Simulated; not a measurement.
Geometry optimisation: input, command and trajectory.

```yaml
crystal:
  lattice:
    - [-3.86493514, -3.86493514, 0.0]
    - [0.0, 3.86493514, 3.86493514]
    - [-3.86493514, 3.86493514, -3.86493514]
  atoms:
    - { symbol: Al, position: [0.9986635227, 0.0058307732, 0.005941499] }
    - { symbol: Al, position: [0.3312448461, 0.1620865222, 0.6674111667] }
    - { symbol: Al, position: [0.8252857845, 0.6562550856, 0.6676124436] }
    - { symbol: Al, position: [0.1635269037, 0.8403554942, 0.3392141521] }
    - { symbol: Mn, position: [0.5046226772, 0.0085146964, 0.9996907529], spin: -4.0 }
    - { symbol: Mn, position: [0.4987790628, 0.5017241327, 0.9984406284], spin: -4.0 }
    - { symbol: Mn, position: [0.9938529972, 0.4979995086, 0.0037656731], spin: 4.0 }
    - { symbol: Mn, position: [0.6652079626, 0.8330029519, 0.3305458337], spin: -4.0 }
    - { symbol: Pd, position: [0.8382421694, 0.1723131304, 0.6653122957] }
    - { symbol: Pd, position: [0.6617089203, 0.3390231703, 0.3336556549] }
    - { symbol: Pd, position: [0.1688682677, 0.3347903504, 0.3371401845] }
    - { symbol: Pd, position: [0.3338448433, 0.673829538, 0.6720190414] }
  symmetry: { detect: false }
basis:
  ecutwfc: 420
kpoints:
  mp_grid: { grid: [3, 3, 2], shift: [0.0, 0.0, 0.5] }
hamiltonian:
  xc: pbe
scf:
  occupations: { method: gaussian, width: 0.1 }
  lower_state_search: "off"
output:
  forces: true
  stress: true
  eigenvalues: true
  populations: true
magnetization:
  spin_polarized: true
relax:
  adjacent_minimum: "off"
  f_tol: 0.04
  max_steps: 50
  cell: { stress_tol: 0.3 }
```

```bash
dft run input.yaml --threads 4 --pin off --max-ram 9216MiB --backend cpu --events-out ev --progress --plain --runs-dir out
```

Level of theory: DFT PBE, scalar-relativistic, plane waves, PAW.

Of 6 frames 6 are shown, positions in Å and forces in eV/Å; the SCF threshold varies from step to step. Steps run on the plane waves of an earlier cell, with a Pulay correction in the pressure. The basis is chosen afresh for the last frame, the zero of the energies, and can be on the way; energy and pressure step there, also at an unchanged geometry.

```xyz
12
Lattice="-3.8649 -3.8649 0.0000 0.0000 3.8649 3.8649 -3.8649 3.8649 -3.8649" Properties=species:S:1:pos:R:3:forces:R:3 pbc="T T T" step=1 free_energy_over_end_meV_per_atom=35.05 pressure_GPa=1.47
Al   -3.8827   -3.8143   -0.0004    0.1630    0.1620    0.0870
Al   -3.8597    1.9257   -1.9530   -0.2410    0.2610    0.2960
Al   -5.7700    1.9270   -0.0439   -0.0040    0.1710   -0.1270
Al   -1.9431    3.9269    1.9369    0.0250   -0.9160   -0.0480
Mn   -5.8141    1.9463   -3.8308    0.1410    0.0620   -0.0740
Mn   -5.7867    3.8703   -1.9198    0.1150   -0.0210    0.0230
Mn   -3.8557   -1.9019    1.9102   -0.2070    0.2580    0.2500
Mn   -3.8485    1.9261    1.9420   -0.0470    0.2690    0.0270
Pd   -5.8111   -0.0024   -1.9054   -0.4990    0.3150   -1.1430
Pd   -3.8470    0.0424    0.0207   -0.2070   -0.1780    0.1080
Pd   -1.9557    1.9443   -0.0091    0.7340   -0.6330    0.4400
Pd   -3.8876    3.9113    0.0070    0.0270    0.2510    0.1590
12
Lattice="-3.8841 -3.8153 0.0631 -0.0391 3.7913 3.8295 -3.9273 3.9215 -3.9207" Properties=species:S:1:pos:R:3:forces:R:3 pbc="T T T" step=2 free_energy_over_end_meV_per_atom=5.46 pressure_GPa=-0.59
Al   -3.8782   -3.7363    0.0673    0.0280    0.0730    0.0320
Al   -3.9230    1.9845   -1.9220    0.1010    0.0830    0.1000
Al   -5.8559    1.9655   -0.0617   -0.1110   -0.0030    0.0460
Al   -2.0106    3.7849    1.8936   -0.0330   -0.2310   -0.0970
Mn   -5.8716    2.0601   -3.8521    0.1450    0.0790   -0.1450
Mn   -5.8579    3.9299   -1.9448   -0.0080    0.0120    0.0160
Mn   -3.8991   -1.8445    1.9928   -0.0510    0.0560    0.1620
Mn   -3.9372    1.9247    1.9240   -0.0990    0.0670   -0.0360
Pd   -5.9406    0.0984   -2.0196   -0.1750   -0.1750   -0.0620
Pd   -3.9354    0.0401    0.0326   -0.0860    0.1150   -0.0310
Pd   -1.9208    1.8623   -0.0080   -0.0200   -0.1270   -0.0430
Pd   -3.9372    3.9496   -0.0205    0.3080    0.0500    0.0580
12
Lattice="-3.9419 -3.7111 0.0714 -0.0370 3.6766 3.8038 -3.9715 3.8121 -3.9023" Properties=species:S:1:pos:R:3:forces:R:3 pbc="T T T" step=3 free_energy_over_end_meV_per_atom=2.94 pressure_GPa=2.19
Al   -3.9172   -3.5850    0.0688    0.0300   -0.0490    0.0910
Al   -3.9299    1.9642   -1.8469   -0.0980   -0.0580   -0.1790
Al   -5.9372    1.9016   -0.0774   -0.0890    0.0570    0.0820
Al   -2.0403    3.5748    1.8329   -0.0420    0.0700    0.0120
Mn   -5.8908    2.0545   -3.8274   -0.0570   -0.0110   -0.0690
Mn   -5.9229    3.8405   -1.8999    0.0130    0.0210   -0.0190
Mn   -3.9392   -1.7814    2.0154   -0.0200    0.0050    0.0370
Mn   -4.0466    1.8629    1.9036    0.0890   -0.0490    0.0050
Pd   -6.0393    0.0721   -2.0509    0.0840    0.0000    0.0390
Pd   -4.0738    0.0216    0.0261    0.1350   -0.0630   -0.0040
Pd   -1.9784    1.7153   -0.0478    0.0600    0.0420    0.0560
Pd   -3.9119    3.8708    0.0245   -0.1040    0.0340   -0.0510
12
Lattice="-3.9496 -3.7240 0.0670 -0.0357 3.6927 3.8404 -3.9914 3.8329 -3.9449" Properties=species:S:1:pos:R:3:forces:R:3 pbc="T T T" step=4 free_energy_over_end_meV_per_atom=0.24 pressure_GPa=-0.12
Al   -3.9150   -3.6062    0.0935   -0.0830    0.0310   -0.0690
Al   -3.9747    1.9626   -1.8899    0.0150   -0.0290   -0.0140
Al   -5.9684    1.9240   -0.0704    0.0160   -0.0170    0.0350
Al   -2.0581    3.6139    1.8480    0.0360    0.0050    0.0100
Mn   -5.9280    2.0577   -3.8877    0.0270    0.0570   -0.0050
Mn   -5.9422    3.8641   -1.9360   -0.0070   -0.0360   -0.0130
Mn   -3.9450   -1.7794    2.0353   -0.0520    0.0400    0.0030
Mn   -4.0434    1.8603    1.9087    0.0080   -0.0200    0.0470
Pd   -6.0518    0.0801   -2.0575    0.0230   -0.0120    0.0140
Pd   -4.0516    0.0215    0.0130   -0.0060   -0.0010   -0.0150
Pd   -1.9676    1.7444   -0.0443    0.0250   -0.0040    0.0210
Pd   -3.9480    3.8843    0.0050   -0.0030   -0.0140   -0.0140
12
Lattice="-3.9418 -3.7310 0.0710 -0.0388 3.6988 3.8328 -3.9832 3.8434 -3.9385" Properties=species:S:1:pos:R:3:forces:R:3 pbc="T T T" step=5 free_energy_over_end_meV_per_atom=0.05 pressure_GPa=0.00
Al   -3.9167   -3.6077    0.0904    0.0060   -0.0040    0.0040
Al   -3.9652    1.9614   -1.8935   -0.0040    0.0030    0.0020
Al   -5.9556    1.9259   -0.0635   -0.0050   -0.0020   -0.0060
Al   -2.0514    3.6273    1.8472   -0.0010    0.0100    0.0030
Mn   -5.9124    2.0686   -3.8805    0.0040   -0.0170   -0.0220
Mn   -5.9357    3.8641   -1.9321   -0.0070   -0.0030    0.0050
Mn   -3.9489   -1.7823    2.0360    0.0110    0.0010    0.0170
Mn   -4.0328    1.8660    1.9153   -0.0020    0.0030   -0.0010
Pd   -6.0403    0.0822   -2.0532    0.0000    0.0060   -0.0010
Pd   -4.0412    0.0269    0.0159   -0.0010   -0.0030   -0.0010
Pd   -1.9628    1.7546   -0.0358    0.0010    0.0000   -0.0030
Pd   -3.9428    3.8857   -0.0004   -0.0020    0.0050    0.0030
12
Lattice="-3.9418 -3.7310 0.0710 -0.0388 3.6988 3.8328 -3.9832 3.8434 -3.9385" Properties=species:S:1:pos:R:3:forces:R:3 pbc="T T T" step=6 free_energy_over_end_meV_per_atom=0.00 pressure_GPa=0.00
Al   -3.9167   -3.6077    0.0904    0.0060   -0.0050    0.0040
Al   -3.9652    1.9614   -1.8935   -0.0040    0.0030    0.0020
Al   -5.9556    1.9259   -0.0635   -0.0050   -0.0020   -0.0060
Al   -2.0514    3.6273    1.8472   -0.0010    0.0100    0.0030
Mn   -5.9124    2.0686   -3.8805    0.0040   -0.0170   -0.0220
Mn   -5.9357    3.8641   -1.9321   -0.0070   -0.0030    0.0050
Mn   -3.9489   -1.7823    2.0360    0.0110    0.0010    0.0170
Mn   -4.0328    1.8660    1.9153   -0.0020    0.0030   -0.0010
Pd   -6.0403    0.0822   -2.0532    0.0000    0.0060   -0.0010
Pd   -4.0412    0.0269    0.0159   -0.0010   -0.0030   -0.0010
Pd   -1.9628    1.7546   -0.0358    0.0020    0.0000   -0.0030
Pd   -3.9428    3.8857   -0.0004   -0.0020    0.0050    0.0030
```

Time: 73 s on 4 threads of Intel(R) Xeon(R) Platinum 8259CL CPU @ 2.50GHz (Skylake/Cascade Lake), on a shared host, peak memory 0.86 GiB.

The k mesh is coarse.